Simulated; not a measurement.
# rocksalt-structured LaAs

Computed with an electronic-structure code (plane waves, PAW, 500 eV cutoff): r²SCAN, scalar-relativistic, no spin polarisation, Γ-centred 10×10×10 mesh, 0.05 eV Gaussian smearing. The datasets are the program's generated set soft_2.

```cif
data_structure
_symmetry_space_group_name_H-M 'P 1'
_symmetry_Int_Tables_number 1
_cell_length_a 4.3829
_cell_length_b 4.3829
_cell_length_c 4.3829
_cell_angle_alpha 60.000
_cell_angle_beta 60.000
_cell_angle_gamma 60.000
_cell_volume 59.54
loop_
_atom_site_label
_atom_site_type_symbol
_atom_site_fract_x
_atom_site_fract_y
_atom_site_fract_z
_atom_site_occupancy
La1 La 0.50000 0.50000 0.50000 1
As1 As 0.00000 0.00000 0.00000 1
```

The start was a prototype's sites filled with these elements; the Crystallography Open Database holds the compound in this structure.

Cell and atoms are those of this level's equilibrium.

```yaml
Space_group: Fm-3m (No. 225)
Volume: 29.77 Å³/atom
Band_gap: 0.08 eV (close to the smearing width)
Smallest_direct_gap: 0.41 eV
Bader_charges: La 1.69; As -1.69 e
f_electrons_orthogonalised_atomic_orbitals: La 0.18
Bulk_modulus_Birch–Murnaghan: 69 GPa
Pressure_derivative_B0′: 4.0
```

Bader charges against formal ones: La +1.69 (+3), As −1.69 (−3). The cations give up 56 % of the formal charge; Bader charges stay under formal ones because the anions' density reaches into the cations' basins, the more so the higher the formal charge and the softer the anion.

Formal charges La³⁺, As³⁻ balance and leave closed shells on every ion, so a band insulator is expected, and the gap is 0.08 eV (close to the smearing width).

**The experiment.** The Crystallography Open Database holds a cell as deposited of cubic LaAs (space group Fm-3m), temperature not stated (1993): a = 6.151 Å, 29.09 Å³/atom.

**Comparison.** The computed cell (6.198 Å, 29.77 Å³/atom) differs from the database's by +2.3 % in volume, about +0.8 % in length. The static lattice lacks zero-point motion and thermal expansion, roughly 0.6 to 1.5 % in volume at 300 K (room temperature assumed) by Grüneisen's rule, γ·3k_BT/(B0·V0) with γ of 1 to 2.5, so this level's own overestimate is larger than the figure, nearer 2.9 to 3.8 %.

These numbers lack spin–orbit coupling.

Run times: 6 of the runs behind this (r2SCAN single point; inputs of 2 atoms) needed 1.2 to 6.2 s of wall time each (median 1.4 s), on 2 threads of AMD EPYC 9R45 (Zen 5). Launch command: `dft run input.yaml --threads 2 --pin off --max-ram 3072MiB --backend cpu --events-out ev --progress --plain --runs-dir out`. The hosts were shared with other jobs. The program was a development build.
